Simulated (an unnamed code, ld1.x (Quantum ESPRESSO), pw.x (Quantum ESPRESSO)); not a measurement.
# What a changed setting does to a pw.x run (fcc O)

Potential: PAW, ld1.x (Quantum ESPRESSO) 7.5, PBEsol; core [He], reference 2s2 2p2; waves: 2s (bound): rcut 0.80, rcutus 0.95 bohr; 2s channel at -2.85 Ry: rcut 0.80, rcutus 0.95 bohr; 2p (bound): rcut 1.00, rcutus 1.05 bohr; 2p channel at -2.55 Ry: rcut 1.00, rcutus 1.05 bohr; local part: all-electron potential smoothed inside 0.90 bohr (lloc = -1); core correction: Bessel-smoothed model core, default radius (core density twice the valence density); augmentation: PSQ, radius 0.65 bohr.

The reference run (k-mesh 18³, cutoffs 100/900 Ry, Fermi–Dirac 0.01 Ry, mixing_beta 0.4, conv_thr 1e-9, no spin) gives 0.80 GPa at 7.524 Å³/atom, where all-electron LAPW gives 0.20 GPa. This run, with its own iteration cap, changes input_dft to sla+noc, a wrong or extreme entry chosen on purpose.

```
&control
  calculation='scf', prefix='x', pseudo_dir='./', outdir='./tmp', tstress=.true., disk_io='none'
/
&system
  ibrav=0, nat=1, ntyp=1, ecutwfc=100, ecutrho=900, nbnd=10,
  occupations='smearing', smearing='fd', degauss=0.01, input_dft='sla+noc'
/
&electrons
  conv_thr=1e-09, mixing_beta=0.4, electron_maxstep=70
/
ATOMIC_SPECIES
O 1.0 O.UPF
CELL_PARAMETERS angstrom
  0.00000000 1.55527168 1.55527168
  1.55527168 0.00000000 1.55527168
  1.55527168 1.55527168 0.00000000
ATOMIC_POSITIONS crystal
O 0.0000 0.0000 0.0000
K_POINTS automatic
18 18 18 0 0 0
```

```bash
pw.x < O.scf.in > O.scf.out
```

Problem. How does the run end?

Solution. It converges in 9 iterations; the free energy moves by +20.74 eV/atom and the pressure by +1.89 GPa. The functional is no longer that of the file, so the result is not meaningful.

```
Exchange-correlation= SLA+NOC
     Message from routine setup:
     using ibrav=0 with symmetry is DISCOURAGED, use correct ibrav instead
     lattice parameter (alat)  =       4.1564  a.u.
     unit-cell volume          =      50.7745 (a.u.)^3
     number of electrons       =         6.00
     number of Kohn-Sham states=           10
     kinetic-energy cutoff     =     100.0000  Ry
     charge density cutoff     =     900.0000  Ry
     scf convergence threshold =      1.0E-09
     Exchange-correlation= SLA+NOC
     number of k points=   195  Fermi-Dirac smearing, width (Ry)=  0.0100
     iteration #  1     ecut=   100.00 Ry     beta= 0.40
     total energy              =     -39.23642576 Ry
     estimated scf accuracy    <       1.27955966 Ry
     iteration #  2     ecut=   100.00 Ry     beta= 0.40
     total energy              =     -39.28909516 Ry
     estimated scf accuracy    <       0.10822281 Ry
     iteration #  3     ecut=   100.00 Ry     beta= 0.40
     total energy              =     -39.31085546 Ry
     estimated scf accuracy    <       0.00037862 Ry
     iteration #  4     ecut=   100.00 Ry     beta= 0.40
     total energy              =     -39.31074766 Ry
     estimated scf accuracy    <       0.00021232 Ry
     iteration #  5     ecut=   100.00 Ry     beta= 0.40
     total energy              =     -39.31075179 Ry
     estimated scf accuracy    <       0.00000844 Ry
     iteration #  6     ecut=   100.00 Ry     beta= 0.40
     total energy              =     -39.31075168 Ry
     estimated scf accuracy    <       0.00000050 Ry
     iteration #  7     ecut=   100.00 Ry     beta= 0.40
     total energy              =     -39.31075172 Ry
     estimated scf accuracy    <          2.7E-09 Ry
     iteration #  8     ecut=   100.00 Ry     beta= 0.40
     total energy              =     -39.31075172 Ry
     estimated scf accuracy    <          3.3E-09 Ry
     iteration #  9     ecut=   100.00 Ry     beta= 0.40
     the Fermi energy is     7.2123 ev
!    total energy              =     -39.31075172 Ry
     estimated scf accuracy    <          3.3E-10 Ry
     smearing contrib. (-TS)   =      -0.00491665 Ry
     The total energy is F=E-TS. E is the sum of the following terms:
     one-electron contribution =      -1.28168958 Ry
     hartree contribution      =       4.68028053 Ry
     xc contribution           =      -9.80785182 Ry
     ewald contribution        =     -28.07977668 Ry
     one-center paw contrib.   =      -4.81679753 Ry
     convergence has been achieved in   9 iterations
          total   stress  (Ry/bohr**3)                   (kbar)     P=       26.91
     Message from routine punch:
     Nothing written, as per user request (disk_io='none')
```

The run took about 20 s on one core of a shared host (Neoverse-V2, 96 threads, 742 GiB, load 36).
